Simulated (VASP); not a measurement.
LaP: single point with PBE

LaP:

```
La P
1.0
     0.00000    3.31641    3.24875
     3.31641    0.00000    3.24875
     3.31641    3.31641    0.00000
La P
1 1
Direct
  0.00000 0.00000 0.00000
  0.25000 0.25000 0.25000
```

The cell was built by a generator and needn't be a form met in nature.

The cell isn't the ideal one: uniaxial_z strain -2.0%.

```
Program             : VASP 6.6.1
Task                : single point
Functional          : PBE
Potentials or basis : VASP PAW PBE potentials, release 64 (La, P)
Cutoff              : 520 eV
k mesh              : 6 × 6 × 6
Occupations         : fermi-dirac, width 0.02 eV
Spin                : no spin polarisation
```

- Pressure: 0.7 GPa
- Band gap on the k mesh: 1.47 eV, direct

Levels at points of the mesh, in eV from the valence-band top:
```csv
k point,band 4,band 5,band 6,band 7,band 8,band 9,band 10,band 11,band 12,band 13
"(0.00, 0.00, 0.00)",-15.51,-8.45,-1.30,-1.30,-1.28,1.75,2.87,2.87,2.89,2.99
"(0.50, 0.00, 0.00)",-15.55,-7.87,-1.13,-0.92,-0.87,2.47,2.68,2.70,2.71,3.01
"(0.50, 0.50, 0.00)",-15.61,-7.68,-1.96,-0.05,-0.05,1.63,2.61,2.79,2.89,2.89
"(0.50, 0.00, 0.50)",-15.60,-7.66,-1.97,-0.05,-0.01,1.56,2.58,2.80,2.89,2.89
```

It took 42 s on 1 thread of Intel(R) Xeon(R) 6975P-C (Granite Rapids), with other jobs on the host, peak memory 0.23 GiB.

Caveat: spin-orbit coupling is left out, which moves the levels of the heavy elements. A k mesh can miss the band edges.
